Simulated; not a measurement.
InGaP2 (P-4m2) at 3 levels of theory

One geometry, relaxed with PBE; plane waves with PAW potentials, scalar-relativistic. No spin polarisation. Gaps are the least over mesh and band path; pressure is positive in compression.

```cif
data_structure
_symmetry_space_group_name_H-M 'P-4m2'
_symmetry_Int_Tables_number 115
_cell_length_a 4.0424
_cell_length_b 4.0424
_cell_length_c 5.7663
_cell_angle_alpha 90.000
_cell_angle_beta 90.000
_cell_angle_gamma 90.000
_cell_volume 94.23
loop_
_atom_site_label
_atom_site_type_symbol
_atom_site_symmetry_multiplicity
_atom_site_Wyckoff_symbol
_atom_site_fract_x
_atom_site_fract_y
_atom_site_fract_z
_atom_site_occupancy
In1 In 1 a 0.00000 0.00000 0.00000 1
Ga1 Ga 1 c 0.50000 0.50000 0.50000 1
P1 P 2 g 0.00000 0.50000 0.72917 1
```

```tsv
level	cutoff (eV)	k mesh	gap (eV)	pressure (GPa)
PBE	420	8×8×6	0.76	0.0
r2SCAN	500	8×8×6	1.19	-2.0
PBEsol	420	8×8×6	0.67	-2.7
```

It was reached by relaxing an invented guess, and it needn't be the stable form of this composition.

Time and hardware: 4 of the runs behind this (inputs of 4 atoms) took 26 s to 2.2 min of wall time each, on one thread of Arm Neoverse V2. Of these: PBE cell relaxation, 26 s; r2SCAN single point, 2.2 min. Each time covers all that its run computed. The hosts were shared, so the times are rough. The program was a development build.
